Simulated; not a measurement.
Computed with DFT PBE, scalar-relativistic, plane waves, PAW. All cells share a 420 eV cutoff and Γ-centred k meshes spaced about 0.3 Å⁻¹ or finer (0.25 for metals, 2π included). Collinear spin where magnetic atoms keep a moment.

This relaxed Gd2ZrN3 cell comes from a structure search over trial cells. It has ferromagnetic moments up to 6.8 μB.

```cif
data_structure
_symmetry_space_group_name_H-M 'P-3m1'
_symmetry_Int_Tables_number 164
_cell_length_a 3.4021
_cell_length_b 3.4021
_cell_length_c 8.4549
_cell_angle_alpha 90.000
_cell_angle_beta 90.000
_cell_angle_gamma 120.000
_cell_volume 84.75
loop_
_atom_site_label
_atom_site_type_symbol
_atom_site_symmetry_multiplicity
_atom_site_Wyckoff_symbol
_atom_site_fract_x
_atom_site_fract_y
_atom_site_fract_z
_atom_site_occupancy
Gd1 Gd 2 d 0.66667 0.33333 0.67066 1
Zr1 Zr 1 a 0.00000 0.00000 0.00000 1
N1 N 2 d 0.33333 0.66667 0.85312 1
N2 N 1 b 0.00000 0.00000 0.50000 1
```

Question: Is it a true minimum?

Answer: As far as tested, yes. The phonons on a 3×3×1 q mesh of the computed 6-atom cell show no imaginary mode. (Phonon run: 12×12×4 k mesh, Gaussian smearing of 0.10 eV.) The optical modes at Γ run from 99 to 482 cm⁻¹, and the highest mode on the mesh lies at 485 cm⁻¹. Gd has 6 N at 2.44–2.50 Å, 9 Gd at 3.40–3.49 Å and 3 Zr at 3.41 Å; around Zr lie 6 N at 2.32 Å, 6 Zr at 3.40 Å and 6 Gd at 3.41 Å; N on a site of symmetry 3m is surrounded by 3 Zr at 2.32 Å and 3 Gd at 2.50 Å; around N on a site of symmetry -3m lie 6 Gd at 2.44 Å. The phonon run warned that its eigensolver hadn't fully converged.

The 4f shell of Gd is treated without a Hubbard U, which places its levels poorly. Phonons of metals hang on the k mesh and the smearing.

Wall-clock times, where recorded: PBE cell relaxation (6 atoms), 60 s on one thread; PBE phonon run, 13 min on 3 threads. They ran on AMD EPYC 9R45 (Zen 5). Launch command of the longer: `dft run input.yaml --threads 3 --pin off --max-ram 7680MiB --backend cpu --events-out ev --progress --plain --runs-dir out`. The times give a sense of scale, and aren't a controlled comparison. The hosts were shared, so the times are rough. The program was a development build.
